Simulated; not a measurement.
# Si(111) with CH3 on 75 % of the top atoms and H on the rest: bands and core levels, part 2 of 4

Wanted: the XPS lines and the band structure of Si(111) with CH3 on 75 % of the top atoms and H on the rest.

DFT, PBE, plane-wave PAW, scalar-relativistic; PAW set soft_1 (the session's first sound run).

So far, gap on the k-mesh (eV): step 2 (relaxation) 1.09.

### Step 3. Layer-resolved bands, DOS and potential

This is the main run. States are solved along the surface zone's path and weighed by where they lie along the normal, since photoemission sees the top layers. The cell holds 4 small cells, so the bands are unfolded.

File input.yaml:

```yaml
crystal:
  lattice:
    - [7.6791796437, 0.0, 0.0]
    - [3.8395898218, 6.6503646517, 0.0]
    - [0.0, 0.0, 24.6937769138]
  atoms:
    - { symbol: H, position: [0.1141332533, 0.0318142407, 0.7238073211] }
    - { symbol: H, position: [0.8520903539, 0.1174507507, 0.7236514653] }
    - { symbol: H, position: [0.0297953635, 0.8552074353, 0.7240904155] }
    - { symbol: H, position: [0.6152872935, 0.0295596701, 0.7240774373] }
    - { symbol: H, position: [0.3543006025, 0.1140828572, 0.7238317737] }
    - { symbol: H, position: [0.5305695183, 0.8520005901, 0.7236395259] }
    - { symbol: H, position: [0.1175818465, 0.530517017, 0.7236315908] }
    - { symbol: H, position: [0.8553257243, 0.615127981, 0.7240984988] }
    - { symbol: H, position: [0.0318774687, 0.3541649266, 0.7238198676] }
    - { symbol: C, position: [-0.0014197559, 0.0012235091, 0.708073358] }
    - { symbol: C, position: [0.5003770892, -0.0015170271, 0.7080734003] }
    - { symbol: C, position: [0.0013078119, 0.5002878147, 0.7080738252] }
    - { symbol: H, position: [0.5000295613, 0.500002211, 0.689187189] }
    - { symbol: Si, position: [-0.0010391549, 0.0003688914, 0.6306447665] }
    - { symbol: Si, position: [0.5007441912, -0.001069661, 0.6306442397] }
    - { symbol: Si, position: [0.0003961822, 0.5007195167, 0.6306450468] }
    - { symbol: Si, position: [0.5000262934, 0.5000054801, 0.6279599636] }
    - { symbol: Si, position: [0.835542329, 0.3330104556, 0.5978530231] }
    - { symbol: Si, position: [0.3330306974, 0.3314863782, 0.59784953] }
    - { symbol: Si, position: [0.8333635342, 0.8333404793, 0.5978063115] }
    - { symbol: Si, position: [0.3315144433, 0.835519493, 0.5978499296] }
    - { symbol: Si, position: [0.8336529577, 0.3333858335, 0.5022454711] }
    - { symbol: Si, position: [0.3334060447, 0.3329759869, 0.5022425748] }
    - { symbol: Si, position: [0.8333544925, 0.8333308115, 0.5022392906] }
    - { symbol: Si, position: [0.3329985511, 0.8336344106, 0.5022431783] }
    - { symbol: Si, position: [0.1666820178, 0.1666659779, 0.4698380322] }
    - { symbol: Si, position: [0.6668205046, 0.1666835686, 0.4699608772] }
    - { symbol: Si, position: [0.1667044432, 0.6665110462, 0.4699606242] }
    - { symbol: Si, position: [0.6665306541, 0.6667999826, 0.4699608472] }
    - { symbol: Si, position: [0.166666667, 0.166666667, 0.374335324] }
    - { symbol: Si, position: [0.666666667, 0.166666667, 0.374335324] }
    - { symbol: Si, position: [0.166666667, 0.666666667, 0.374335324] }
    - { symbol: Si, position: [0.666666667, 0.666666667, 0.374335324] }
    - { symbol: Si, position: [0.0, 0.0, 0.342596438] }
    - { symbol: Si, position: [0.5, 0.0, 0.342596438] }
    - { symbol: Si, position: [0.0, 0.5, 0.342596438] }
    - { symbol: Si, position: [0.5, 0.5, 0.342596438] }
    - { symbol: H, position: [0.0, 0.0, 0.28347223] }
    - { symbol: H, position: [0.5, 0.0, 0.28347223] }
    - { symbol: H, position: [0.0, 0.5, 0.28347223] }
    - { symbol: H, position: [0.5, 0.5, 0.28347223] }
kpoints:
  mp_grid: { grid: [3, 3, 1] }
scf:
  occupations: { method: fermi_dirac, width: 0.02 }
  n_extra_bands: 37
hamiltonian:
  xc: pbe
  pseudopotentials: { kind: paw, paw: { folder: soft_1 } }
output:
  forces: true
  write_potential: true
  volumetric_format: []
  dos:
    projected:
      site_lists:
        adsorbate: [9, 0, 1, 2, 10, 3, 4, 5, 11, 6, 7, 8, 12]
        layer_1: [13, 14, 15, 16]
        layer_2: [17, 18, 19, 20]
        layer_3: [21, 22, 23, 24]
        middle: [25, 26, 27, 28]
        other_layers: [29, 30, 31, 32, 33, 34, 35, 36, 37, 38, 39, 40]
    de: 0.05
    e_range: [-30, 12]
    method: { smearing: { sigma: 0.12, scheme: gaussian } }
  eigenstates:
    kpoints:
      - [0.33333333, -0.33333333, 0.0]
      - [0.25, -0.375, 0.0]
      - [0.16666667, -0.41666667, 0.0]
      - [0.08333333, -0.45833333, 0.0]
      - [0.0, 0.5, 0.0]
      - [-0.08333333, 0.45833333, 0.0]
      # [... 29 more points ...]
      - [0.25, 0.5, 0.0]
      - [0.29166667, -0.41666667, 0.0]
    e_range: [-8.0, 6.0]
    unfold:
      supercell_matrix: [[2, 0, 0], [0, 2, 0], [0, 0, 1]]
      layers:
        axis: 3
        edges: [0.121488, 0.387679, 0.393933, 0.613637, 0.614246, 0.886079]
efield:
  axis: 3
  dipole_correction: true
```

Run with:

```bash
$ dft run input.yaml --threads 4 --pin off --max-ram 11264MiB --backend cpu --events-out ev --progress --plain --runs-dir out
```

Numbers of over 12 decimals in the logs are rounded to 6 here.

The log of the run:

```text
[...]
Crystal: 41 atoms, lattice volume = 1261.095 Å³
Basis set: ecut = 420 eV, 24641 PW (Γ), exchange–correlation on 108×108×360 points (8 copies of the dense FFT grid, shifted against one another)
Bands: 98, of which v1, the nominal top of the filled ones, is band 61 counted from 1 (60 counted from 0)
Symmetry: 1 space group operations
[...]
k-points: 5 of 9 (time reversal used)
[...]
SCF iter   1: F=—  HF=-16248.136627 eV  |F-HF|=—  |Δ(HF+E_count)|=         —  Δρ=5.23e-2  dr2=3.93e1  ethr=3.10e-3  p=-0.000 e·Å  D=-7.92e-8 V/Å  ΔV_dip=0.00 eV  dr2_dipole=1.94e-2  V_vac-E_F(+/−)=6.29/6.29 eV  ⟨swp⟩=9.2  Hψ=3068  notcnv=0  defer=75
[...]
SCF iter  11: F=-16236.129795 eV  HF=-16236.129795 eV  |F-HF|=2.61e-9  |Δ(HF+E_count)|=   1.37e-7  Δρ=6.75e-7  dr2=9.11e-9  ethr=8.20e-11  p=0.189 e·Å  D=2.71e-2 V/Å  ΔV_dip=-0.67 eV  dr2_dipole=2.47e-12  V_vac-E_F(+/−)=3.45/4.12 eV  ⟨swp⟩=27.6  Hψ=5911  notcnv=0
SCF 1 converged in 11 iterations: F = -16236.129795 eV  dr2 = 9.11e-9
[...]
NSCF: frozen V_eff on 37 k-points
efield: sawtooth ramp at fractional position 0.9538 (kept from the solve that this one continues, or follows in the run), width 0.1000; the density the first Hamiltonian is built on has a dipole p = 0.189 e·Å; the dipole correction subtracts the counter field D = 2.71e-2 V/Å, which shifts the + side's vacuum level by -0.67 eV against the − side's; the planar-averaged density in the ramp window peaks in size at 5.3e-6 e/Å³
[...]
SCF converged after 11 iterations
Free energy (F): -16236.129795 eV
[...]
Internal energy: -16236.129795 eV  (E = F + TS)
E sigma→0 (E₀):  -16236.129795 eV
Fermi energy:    0.628125 eV
Dipole field:    D = 0.027055 V/Å  (p = 0.188551 e·Å, saw-weighted, corrected)
Work function:   Φ+ = 3.4503 eV   Φ− = 4.1184 eV
[...]
--- Forces (eV/Å), atoms counted from 1 ---
  atom   1  H     -0.00299192    -0.00202251     0.00583725
  atom   2  H      0.00411027     0.00021615     0.00303438
  atom   3  H     -0.00040697     0.00153947     0.00329980
  atom   4  H     -0.00100684    -0.00090768     0.00334811
  atom   5  H      0.00325312    -0.00165983     0.00571565
  atom   6  H     -0.00227258     0.00359488     0.00318581
  atom   7  H     -0.00172908    -0.00361848     0.00317229
  atom   8  H      0.00136063    -0.00036938     0.00324187
  atom   9  H     -0.00022373     0.00386248     0.00581312
  atom  10  C      0.00319856     0.00395128    -0.01158868
  atom  11  C     -0.00571740     0.00054026    -0.01171135
  atom  12  C      0.00144769    -0.00535771    -0.01167917
  atom  13  H     -0.00009247     0.00003935    -0.00629844
  atom  14  Si    -0.00177820    -0.00173672     0.00497866
  atom  15  Si     0.00259598    -0.00053416     0.00507736
  atom  16  Si    -0.00062679     0.00245333     0.00502004
  atom  17  Si     0.00002245    -0.00003841     0.01139979
  atom  18  Si     0.00040752    -0.00075690     0.00108487
  atom  19  Si    -0.00078588     0.00001744     0.00097860
  atom  20  Si     0.00004460    -0.00005633     0.00414061
  atom  21  Si     0.00034776     0.00067001     0.00117945
  atom  22  Si    -0.00030866     0.00021514    -0.00137770
  atom  23  Si     0.00032856     0.00026280    -0.00118647
  atom  24  Si     0.00003092     0.00007501    -0.00215065
  atom  25  Si     0.00007976    -0.00037309    -0.00128064
  atom  26  Si    -0.00002179     0.00004571    -0.00387590
  atom  27  Si     0.00033524    -0.00022855    -0.00450248
  atom  28  Si    -0.00038355    -0.00018468    -0.00451433
  atom  29  Si     0.00006720     0.00035247    -0.00449621
  atom  30  Si     0.00011210     0.00001158    -0.09344764
  atom  31  Si     0.00308352     0.00178326    -0.07027481
  atom  32  Si     0.00030722    -0.00334318    -0.07032695
  atom  33  Si    -0.00276663     0.00154945    -0.07028243
  atom  34  Si    -0.00058514     0.00086969     0.84826464
  atom  35  Si    -0.00053405    -0.00089526     0.84833169
  atom  36  Si     0.00095511     0.00002773     0.84828934
  atom  37  Si    -0.00006315     0.00000231     0.84676139
  atom  38  H     -0.00000720    -0.00090619    -0.77327814
  atom  39  H      0.00085721     0.00040432    -0.77327091
  atom  40  H     -0.00069681     0.00049981    -0.77327478
  atom  41  H      0.00005482    -0.00000166    -0.77342028
  max |Σ_I F_I| component: 8.32e-5 eV/Å
--- Band table (eV; the first three rows and the last of 5) ---
  k-point 0: bands = [... 57 lower, -0.3469, -0.3469, 0.0831, 0.0832, 1.1699, 1.1907, 1.1907, 1.7341, ... 33 higher]
  k-point 1: bands = [... 57 lower, -1.1920, -0.9515, -0.8389, -0.3151, 1.3348, 1.9398, 2.0730, 2.0957, ... 33 higher]
  k-point 2: bands = [... 57 lower, -1.1921, -0.9514, -0.8389, -0.3150, 1.3349, 1.9399, 2.0729, 2.0955, ... 33 higher]
  k-point 4: bands = [... 57 lower, -1.7826, -1.1331, -1.1201, -1.0879, 2.4335, 2.5671, 2.6509, 2.6846, ... 33 higher]
```

Elapsed: 6.9 min, on 4 threads of Intel Xeon at 2.50GHz (Skylake/Cascade Lake), shared host; peak memory 4.8 GiB.

In the SCF lines HF is the Harris–Foulkes energy and dr2 the Hartree energy of the density residual, in eV; the loop may stop once dr2 is under the threshold and the program's other checks hold. Hψ counts applications of the Hamiltonian.

Numbers from this step:

```yaml
fermi_energy: 0.6281 eV
zero_of_energy: valence-band maximum
share_of_occupied_states_in_no_projected_shell: 0.0106 of the occupied states in the window
upper_vacuum_level_less_the_lowest_empty_level_kohn_sham_affinity: 2.908 eV
```

A(k,E), total over k along the path and E. Zero: valence-band maximum.

Values in eV⁻¹, 12 rows by 16 columns, each cell a mean:
```
2.00 2.37 4.09 4.70 3.51 3.75 2.71 3.26 4.75 2.97 2.52 2.07 1.72 1.36 2.46 2.16
0.73 1.24 1.58 2.66 3.95 4.71 5.80 5.32 3.34 2.12 1.53 1.28 1.43 2.28 2.28 0.72
2.18 1.77 1.66 1.60 1.78 2.48 2.65 2.70 2.27 1.91 2.08 1.97 1.65 2.14 1.55 2.19
0.16 0.16 0.15 0.15 0.19 0.29 0.73 0.48 0.34 0.90 1.30 1.72 2.06 1.09 0.29 0.17
0.07 0.08 0.09 0.12 0.19 0.60 1.68 1.23 0.45 0.22 0.21 0.25 0.25 0.14 0.09 0.07
0.10 0.13 0.22 0.62 1.63 3.20 3.87 3.75 2.39 1.46 0.98 0.61 0.42 0.21 0.12 0.10
0.84 1.01 1.18 2.25 2.74 2.58 1.14 1.67 2.84 2.48 2.42 2.37 2.41 1.89 1.10 0.84
1.99 2.19 3.02 2.30 2.07 0.60 0.31 0.34 1.23 1.88 1.52 1.79 1.90 2.40 2.23 2.00
2.85 2.89 2.16 1.90 1.17 0.91 0.88 0.89 0.97 1.55 1.74 1.64 1.69 1.95 2.80 2.85
1.04 0.71 0.93 1.03 0.79 0.91 1.04 0.99 0.87 0.95 1.20 0.74 0.62 0.53 0.62 1.04
1.16 1.72 2.02 1.91 1.69 1.45 1.27 1.34 1.53 1.74 1.82 1.75 1.28 1.30 1.27 1.13
2.16 1.76 1.46 1.05 0.87 0.88 0.89 0.89 0.87 0.93 1.35 1.80 1.95 1.97 2.00 2.19
```
Columns: k along the path (Å⁻¹) from 0 to 2.58; rows upwards: E (eV) from -7.16 to 4.77.

A(k,E), top over k along the path and E. Zero: valence-band maximum.

Values in eV⁻¹, 12 rows by 16 columns, each cell a mean:
```
0.52 0.58 0.99 1.23 0.86 0.75 0.58 0.67 0.94 0.81 0.82 0.52 0.38 0.34 0.59 0.55
0.17 0.26 0.34 0.59 0.94 1.13 1.34 1.25 0.90 0.61 0.37 0.29 0.31 0.44 0.42 0.17
0.35 0.29 0.28 0.30 0.39 0.55 0.53 0.56 0.49 0.40 0.40 0.36 0.30 0.40 0.26 0.35
0.03 0.03 0.03 0.03 0.05 0.08 0.18 0.12 0.08 0.15 0.21 0.29 0.34 0.17 0.05 0.03
0.02 0.02 0.02 0.03 0.04 0.11 0.31 0.23 0.09 0.04 0.04 0.04 0.04 0.03 0.02 0.02
0.03 0.03 0.05 0.12 0.31 0.58 0.61 0.63 0.45 0.28 0.19 0.12 0.09 0.05 0.03 0.03
0.16 0.19 0.23 0.43 0.48 0.40 0.21 0.26 0.46 0.40 0.42 0.44 0.46 0.36 0.21 0.16
0.43 0.47 0.60 0.45 0.38 0.13 0.10 0.10 0.23 0.40 0.30 0.28 0.27 0.40 0.45 0.43
0.66 0.62 0.48 0.41 0.31 0.32 0.32 0.32 0.32 0.35 0.45 0.48 0.51 0.52 0.62 0.66
0.19 0.17 0.26 0.32 0.41 0.58 0.75 0.69 0.52 0.43 0.41 0.31 0.28 0.21 0.17 0.19
0.78 0.94 1.11 1.24 1.18 0.99 0.82 0.88 1.06 1.15 1.00 0.90 0.87 0.92 0.89 0.77
0.87 0.78 0.60 0.36 0.24 0.22 0.21 0.21 0.23 0.29 0.55 0.71 0.65 0.67 0.74 0.87
```
Columns: k along the path (Å⁻¹) from 0 to 2.58; rows upwards: E (eV) from -7.16 to 4.77.

A(k,E), middle over k along the path and E. Zero: valence-band maximum.

Ten even steps from '0' (0.04 eV⁻¹) to '9' (3.05 eV⁻¹), each cell a mean:
```
333656653431112572222211001333
111257765355346655323333333311
001233456778998633322222344200
232122345666665432221111136432
555443333345445432234322332245
000000000002331123222444442110
000000000000000000223333200000
000000000000000000000111000000
000000000012431000000000000000
000000001245554321000000000000
000000123467776532222110000000
000122245664235665443333321000
332113543420001333344444344333
333465434200000132223334433333
223432232100000013212223344322
344333222111111112221111123333
333211210000000001211111111333
100012100000000000120000000001
000121111111111111112100000000
011211000000000000011211111000
222111111111111111111122233332
221121000000000000002222221222
```
Columns: k along the path (Å⁻¹) from 0 to 2.58; rows upwards: E (eV) from -7.16 to 4.77.

A(k,E), bottom over k along the path and E. Zero: valence-band maximum.

Values in eV⁻¹, 12 rows by 16 columns, each cell a mean:
```
0.65 0.67 1.08 1.23 1.08 1.23 0.82 1.03 1.54 0.87 0.66 0.54 0.44 0.39 0.79 0.69
0.17 0.29 0.38 0.69 1.07 1.25 1.62 1.43 0.78 0.47 0.37 0.33 0.38 0.61 0.54 0.17
0.46 0.37 0.35 0.34 0.38 0.58 0.72 0.70 0.58 0.54 0.57 0.54 0.47 0.58 0.32 0.46
0.03 0.04 0.03 0.04 0.05 0.07 0.15 0.11 0.08 0.20 0.31 0.44 0.52 0.23 0.06 0.04
0.02 0.02 0.02 0.03 0.05 0.16 0.47 0.34 0.12 0.06 0.05 0.06 0.06 0.03 0.02 0.02
0.02 0.03 0.05 0.15 0.46 0.96 1.13 1.12 0.73 0.43 0.25 0.15 0.11 0.05 0.03 0.02
0.15 0.20 0.27 0.60 0.75 0.66 0.25 0.39 0.73 0.63 0.68 0.68 0.69 0.47 0.22 0.15
0.44 0.51 0.83 0.63 0.60 0.14 0.08 0.09 0.34 0.54 0.34 0.38 0.39 0.62 0.56 0.44
1.08 1.03 0.73 0.61 0.29 0.24 0.23 0.24 0.24 0.45 0.62 0.57 0.60 0.66 0.96 1.07
0.26 0.19 0.19 0.20 0.17 0.16 0.14 0.15 0.17 0.19 0.23 0.21 0.18 0.17 0.18 0.26
0.08 0.21 0.34 0.30 0.24 0.22 0.22 0.22 0.22 0.27 0.33 0.25 0.09 0.08 0.08 0.07
0.38 0.35 0.32 0.27 0.25 0.26 0.27 0.27 0.26 0.25 0.30 0.40 0.44 0.43 0.40 0.39
```
Columns: k along the path (Å⁻¹) from 0 to 2.58; rows upwards: E (eV) from -7.16 to 4.77.

Peaks of A(k,E) at the labelled points: for each region the eleven nearest the zero at most, each over 6 % of that point's highest, less those above the energy where the solved bands run out; weight and spread sum the levels within three half widths or 0.3 eV, so near peaks share levels. Peaks of the spectral function, the first 40 of 125 rows:

| point | weight on | E (eV) | A (1/eV) | weight near the peak | rms spread of levels (eV) |
| --- | --- | --- | --- | --- | --- |
| K | total | -6.62 | 3.834 | 2.702 | 0.137 |
| K | total | -5.9 | 1.416 | 0.917 | 0.156 |
| K | total | -5.6 | 1.446 | 0.93 | 0.162 |
| K | total | -4.38 | 2.55 | 2.007 | 0.227 |
| K | total | -3.84 | 4.402 | 2.952 | 0.139 |
| K | total | -3.04 | 2.497 | 1.045 | 0.115 |
| K | total | -2.26 | 4.245 | 2.041 | 0.072 |
| K | total | 2.58 | 4.474 | 2.96 | 0.123 |
| K | total | 4.06 | 1.154 | 1.132 | 0.218 |
| K | total | 4.7 | 4.042 | 2.615 | 0.144 |
| K | top | -6.72 | 1.11 | 1.092 | 0.164 |
| K | top | -6.42 | 1.654 | 1.095 | 0.166 |
| K | top | -5.88 | 0.991 | 0.733 | 0.153 |
| K | top | -5.6 | 1.078 | 0.747 | 0.16 |
| K | top | -4.36 | 0.315 | 0.121 | 0.189 |
| K | top | -3.78 | 1.144 | 0.699 | 0.118 |
| K | top | -3.04 | 0.651 | 0.312 | 0.167 |
| K | top | -2.26 | 0.702 | 0.365 | 0.144 |
| K | top | 2.6 | 0.752 | 0.476 | 0.12 |
| K | top | 4.7 | 0.969 | 0.653 | 0.155 |
| K | middle | -6.7 | 1.855 | 1.121 | 0.09 |
| K | middle | -5.92 | 0.355 | 0.178 | 0.165 |
| K | middle | -5.6 | 0.305 | 0.177 | 0.167 |
| K | middle | -4.38 | 1.598 | 0.873 | 0.179 |
| K | middle | -3.8 | 1.672 | 0.937 | 0.117 |
| K | middle | -3.04 | 1.183 | 0.475 | 0.075 |
| K | middle | -2.26 | 2.728 | 1.303 | 0.043 |
| K | middle | 2.58 | 2.572 | 1.799 | 0.126 |
| K | middle | 4.06 | 0.46 | 0.419 | 0.215 |
| K | middle | 4.72 | 1.585 | 1.01 | 0.14 |
| K | bottom | -6.6 | 0.968 | 0.465 | 0.041 |
| K | bottom | -4.34 | 0.622 | 0.96 | 0.18 |
| K | bottom | -3.92 | 1.916 | 1.341 | 0.204 |
| K | bottom | -3.66 | 1.323 | 1.246 | 0.155 |
| K | bottom | -3.04 | 0.633 | 0.247 | 0.094 |
| K | bottom | -2.28 | 0.791 | 0.358 | 0.031 |
| K | bottom | 2.58 | 1.054 | 0.631 | 0.11 |
| K | bottom | 4.7 | 1.418 | 0.901 | 0.138 |
| Γ | total | -3.42 | 2.156 | 1.022 | 0.091 |
| Γ | total | -1.24 | 2.895 | 2.982 | 0.186 |

The DOS has structure finer than the step of the table below, so its rows give means over 1 eV, whole bins alone (the curve runs from -15.3 to 4.57 eV). Peaks (eV: height): total -2.2: 25.5, -1.6: 26.5, 3.5: 27.6, 4.3: 44.6; Si 3p -2.8: 20.1, -2.2: 23.1, -1.6: 23.8, 4.3: 21.9; Si 3s -10.5: 7.74, -9.5: 11.0, -8.9: 12.0, -8.1: 7.41; C 2p -6.1: 4.63, -5.8: 5.27, -5.5: 7.13, -5.2: 6.66; H 1s -13.0: 4.68, -5.8: 3.76, -5.5: 4.60, -5.2: 4.69.

Table of DOS by E, zero at the valence-band maximum; means over each step; values in states/eV/cell:

| E (eV) | total | Si 3p | Si 3s | C 2p | H 1s | C 2s |
| --- | --- | --- | --- | --- | --- | --- |
| -14 | 0.343 | 0.0192 | 0.0327 | 3.6e-4 | 0.120 | 0.164 |
| -13 | 5.66 | 0.331 | 0.417 | 0.00873 | 1.98 | 2.83 |
| -12 | 0.134 | 0.00806 | 0.120 | 5.1e-4 | 0.00275 | 7.7e-4 |
| -11 | 3.50 | 0.630 | 2.70 | 0.0212 | 0.0894 | 0.0216 |
| -10 | 7.38 | 1.76 | 5.19 | 0.0801 | 0.250 | 0.0434 |
| -9 | 8.81 | 2.32 | 5.94 | 0.132 | 0.322 | 0.0334 |
| -8 | 4.81 | 1.36 | 2.87 | 0.162 | 0.365 | 0.0156 |
| -7 | 9.72 | 3.62 | 3.95 | 1.05 | 0.973 | 0.00996 |
| -6 | 15.1 | 4.11 | 3.42 | 4.26 | 3.13 | 0.0176 |
| -5 | 7.79 | 1.97 | 1.28 | 2.63 | 1.83 | 0.00288 |
| -4 | 13.3 | 9.30 | 1.07 | 1.12 | 1.66 | 0.0199 |
| -3 | 16.5 | 13.5 | 0.866 | 0.967 | 0.962 | 0.0348 |
| -2 | 18.5 | 16.9 | 0.686 | 0.289 | 0.421 | 0.0219 |
| -1 | 8.46 | 7.76 | 0.113 | 0.145 | 0.286 | 0.0225 |
| 0 | 1.87 | 1.81 | 1.9e-4 | 0.00229 | 0.00924 | 3.1e-5 |
| 1 | 2.03 | 1.16 | 0.526 | 0.00924 | 0.0311 | 0.00874 |
| 2 | 11.4 | 6.16 | 2.85 | 0.121 | 0.342 | 0.113 |
| 3 | 19.9 | 11.1 | 3.20 | 0.202 | 0.923 | 0.317 |
| 4 | 27.6 | 14.1 | 2.80 | 0.249 | 1.28 | 0.241 |

This run's widths, added to any smearing of the DOS itself: Gaussian 0.2 eV, Lorentzian 0.05 eV plus 0.03 an eV of depth. The intensity by binding energy, zero at the valence-band maximum; values in % of the maximum within 13 eV:

| binding energy (eV) | 21.2 eV | 100 eV | 900 eV | 1486.7 eV | 5414.7 eV |
| --- | --- | --- | --- | --- | --- |
| -1.0 | 0.242 | 0.671 | 0.663 | 0.537 | 0.367 |
| -0.5 | 0.318 | 0.996 | 0.962 | 0.753 | 0.470 |
| 0.0 | 0.994 | 6.41 | 5.84 | 4.03 | 1.56 |
| 0.5 | 2.33 | 16.9 | 15.3 | 10.4 | 3.67 |
| 1.0 | 6.84 | 39.2 | 35.1 | 24.0 | 8.93 |
| 1.5 | 12.5 | 62.3 | 59.0 | 42.1 | 18.9 |
| 2.0 | 10.9 | 59.6 | 57.9 | 41.7 | 19.5 |
| 2.5 | 15.0 | 59.0 | 56.2 | 41.1 | 20.4 |
| 3.0 | 20.5 | 67.4 | 58.9 | 42.6 | 20.4 |
| 3.5 | 39.3 | 82.7 | 68.3 | 53.8 | 34.7 |
| 4.0 | 26.3 | 54.5 | 50.1 | 38.2 | 21.7 |
| 4.5 | 10.8 | 19.8 | 21.0 | 18.1 | 14.1 |
| 5.0 | 39.3 | 46.2 | 32.6 | 29.2 | 25.1 |
| 5.5 | 98.3 | 99.1 | 49.7 | 44.4 | 38.7 |
| 6.0 | 76.7 | 83.5 | 56.3 | 51.7 | 46.6 |
| 6.5 | 51.3 | 77.2 | 90.8 | 85.8 | 79.7 |
| 7.0 | 20.8 | 36.4 | 48.0 | 45.9 | 43.2 |
| 7.5 | 9.86 | 25.6 | 44.4 | 43.1 | 41.4 |
| 8.0 | 7.17 | 23.7 | 51.3 | 51.0 | 50.7 |
| 8.5 | 5.65 | 25.3 | 58.8 | 58.6 | 58.4 |
| 9.0 | 8.05 | 40.6 | 97.1 | 97.1 | 97.1 |
| 9.5 | 6.37 | 37.8 | 96.8 | 97.4 | 98.1 |
| 10.0 | 4.24 | 24.3 | 60.0 | 60.3 | 60.7 |
| 10.5 | 3.63 | 23.4 | 61.0 | 61.6 | 62.6 |
| 11.0 | 1.47 | 12.2 | 31.0 | 31.4 | 32.0 |
| 11.5 | - | 8.59 | 19.0 | 19.1 | 19.2 |
| 12.0 | - | 7.31 | 8.03 | 7.37 | 6.48 |
| 12.5 | - | 18.9 | 12.6 | 10.1 | 6.87 |
| 13.0 | - | 87.0 | 50.3 | 38.6 | 22.6 |
| 13.5 | - | 58.4 | 34.4 | 26.5 | 15.9 |
| 14.0 | - | 12.3 | 7.73 | 6.11 | 3.91 |
| 14.5 | - | 4.62 | 3.16 | 2.58 | 1.78 |
| 15.0 | - | 2.50 | 1.85 | 1.55 | 1.13 |

[end of part 2 of 4]

[Logs are printed without paths, hosts, clocks, repeated set-up lines and the standing remarks that a program may print on its own settings, such as how far it seeks lower states.]

[Hosts, paths, dates, database ids (printed as entryN), source tags and the programs' standing remarks are cut or masked in the printed files.]

[Maps of the electrostatic potential energy from the program leave out the sawtooth potential of an applied field or a dipole correction, so their vacuum need not be flat; work functions include it.]
